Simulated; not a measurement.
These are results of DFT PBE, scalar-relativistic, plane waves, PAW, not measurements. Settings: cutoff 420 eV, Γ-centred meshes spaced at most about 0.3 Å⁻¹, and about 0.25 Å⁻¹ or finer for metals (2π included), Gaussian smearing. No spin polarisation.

Each guess is relaxed in cell and atoms at zero pressure, on a coarse mesh first where it starts far from rest and then on a converged one. The steps can't lower the symmetry of the start, but it can rise. Energies are static (0 K, no zero-point motion).

Two unrelaxed guesses for ScSiS4:

A.

```
Sc Si S
1.0
     0.00000    3.95524    3.95524
     3.95524    0.00000    3.95524
     3.95524    3.95524    0.00000
Sc Si S
1 1 4
Direct
  0.00000 0.00000 0.00000
  0.75000 0.75000 0.75000
  0.87325 0.37558 0.37558
  0.37558 0.37558 0.37558
  0.37558 0.87325 0.37558
  0.37558 0.37558 0.87325
```

B.

```
Sc Si S
1.0
     4.55966    0.00000    0.00000
     0.00000    4.55966    0.00000
     0.00000    0.00000    4.10795
Sc Si S
1 1 4
Direct
  0.00000 0.00000 0.97167
  0.50000 0.50000 0.50790
  0.00000 0.00000 0.19728
  0.00000 0.00000 0.51579
  0.50000 0.00000 0.90472
  0.00000 0.50000 0.90472
```

**Question.** Where do they end, and which end is lower?

**Answer.** B ends lower, by 0.92 eV/atom. A: F-43m at 20.6 Å³/atom → F-43m at 17.3 Å³/atom; B: P4mm at 14.2 Å³/atom → P4mm at 28.5 Å³/atom. Counting S atoms around Sc and Si (those within 1.25 times the shortest such distance or 1.15 times the sum of covalent radii, 1.27 where that leaves under three; the shortest distance is added where it exceeds 1.18 times the sum of covalent radii), the end of A has Sc 12, Si 12 from 3.1 Å and the end of B has Sc 5, Si 4. The end of B holds S–S pairs (shortest 1.96 Å); in the end of A the shortest S–S distance is 2.62 Å, near bonding range too. End of A. Conventional cell: a = 7.461 Å. Sc has 12 S at 3.09 Å and 4 Si at 3.23 Å; around Si lie 12 S at 3.10 Å and 4 Sc at 3.23 Å; around S lie 6 S at 2.62–2.65 Å, 3 Sc at 3.09 Å and 3 Si at 3.10 Å. End of B. Conventional cell: a = 4.532 Å, c = 8.335 Å. Sc is surrounded by 1 S at 2.36 Å and 4 S at 2.53 Å; Si is surrounded by 4 S at 2.48 Å; S on a site of symmetry 4mm has 1 S at 1.96 Å and 1 Sc at 2.36 Å; 2 more sites not described.

Ends held by symmetry can be saddle points. No dispersion correction is applied, so the spacing and binding between layers, chains or molecules are poorly described (P4mm), and this can change margins and order among such cells. In P4mm, F-43m an odd number of electrons in the primitive cell allows no gap without spin; a larger cell or a magnetic state could open one. A magnetic state wasn't ruled out in cells without spin, among them P4mm, F-43m.
